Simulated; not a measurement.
Computed with DFT PBE, scalar-relativistic, plane waves, PAW. Settings: cutoff 420 eV, Γ-centred meshes spaced at most about 0.3 Å⁻¹, and about 0.25 Å⁻¹ or finer for metals (2π included), Gaussian smearing. No spin polarisation.

These are static total energies at zero pressure.

Question: Order these relaxed structures of AlIn₂Sb₃ by energy, lowest first, with the energy over the lowest of them.
A.

```cif
data_structure
_symmetry_space_group_name_H-M 'P3m1'
_symmetry_Int_Tables_number 156
_cell_length_a 4.5782
_cell_length_b 4.5782
_cell_length_c 22.6509
_cell_angle_alpha 90.000
_cell_angle_beta 90.000
_cell_angle_gamma 120.000
_cell_volume 411.15
loop_
_atom_site_label
_atom_site_type_symbol
_atom_site_symmetry_multiplicity
_atom_site_Wyckoff_symbol
_atom_site_fract_x
_atom_site_fract_y
_atom_site_fract_z
_atom_site_occupancy
Al1 Al 1 b 0.33333 0.66667 0.99721 1
Al2 Al 1 b 0.33333 0.66667 0.66903 1
In1 In 1 c 0.66667 0.33333 0.16217 1
In2 In 1 c 0.66667 0.33333 0.50572 1
In3 In 1 c 0.66667 0.33333 0.83405 1
In4 In 1 b 0.33333 0.66667 0.33381 1
Sb1 Sb 1 c 0.66667 0.33333 0.28870 1
Sb2 Sb 1 c 0.66667 0.33333 0.63285 1
Sb3 Sb 1 c 0.66667 0.33333 0.96108 1
Sb4 Sb 1 b 0.33333 0.66667 0.11669 1
Sb5 Sb 1 b 0.33333 0.66667 0.46043 1
Sb6 Sb 1 b 0.33333 0.66667 0.78847 1
```

B.

```cif
data_structure
_symmetry_space_group_name_H-M 'I-4m2'
_symmetry_Int_Tables_number 119
_cell_length_a 4.5883
_cell_length_b 4.5883
_cell_length_c 19.5186
_cell_angle_alpha 90.000
_cell_angle_beta 90.000
_cell_angle_gamma 90.000
_cell_volume 410.91
loop_
_atom_site_label
_atom_site_type_symbol
_atom_site_symmetry_multiplicity
_atom_site_Wyckoff_symbol
_atom_site_fract_x
_atom_site_fract_y
_atom_site_fract_z
_atom_site_occupancy
Al1 Al 2 b 0.50000 0.50000 0.00000 1
In1 In 4 e 0.50000 0.50000 0.33677 1
Sb1 Sb 4 f 0.00000 0.50000 0.07575 1
Sb2 Sb 2 d 0.50000 0.00000 0.25000 1
```

C.

```cif
data_structure
_symmetry_space_group_name_H-M 'P4/mmm'
_symmetry_Int_Tables_number 123
_cell_length_a 5.8100
_cell_length_b 5.8100
_cell_length_c 5.7135
_cell_angle_alpha 90.000
_cell_angle_beta 90.000
_cell_angle_gamma 90.000
_cell_volume 192.87
loop_
_atom_site_label
_atom_site_type_symbol
_atom_site_symmetry_multiplicity
_atom_site_Wyckoff_symbol
_atom_site_fract_x
_atom_site_fract_y
_atom_site_fract_z
_atom_site_occupancy
Al1 Al 1 b 0.00000 0.00000 0.50000 1
In1 In 2 e 0.00000 0.50000 0.50000 1
Sb1 Sb 1 a 0.00000 0.00000 0.00000 1
Sb2 Sb 1 d 0.50000 0.50000 0.50000 1
Sb3 Sb 1 c 0.50000 0.50000 0.00000 1
```

Answer: B (0 meV/atom), A (16 meV/atom), C (540 meV/atom). Forms: B I-4m2; A P3m1; C P4/mmm. Counting Sb atoms around Al and In (those within 1.25 times the shortest such distance or 1.15 times the sum of covalent radii, 1.27 where that leaves under three): B has Al 4, In 4; A has Al 4, In 4; C has Al 2, In 2. C holds Sb–Sb chains (shortest 2.86 Å) (bonds between like non-metal atoms; other contacts aren't counted). All come from invented guesses.

The k mesh leaves some 4 meV/atom of noise in the energy of each metallic cell. Spin–orbit coupling, which can matter for Sb, is left out. Cells relaxed within their symmetry can be saddle points. Some candidate types were left out of the draw beforehand, so a known form may be missing.
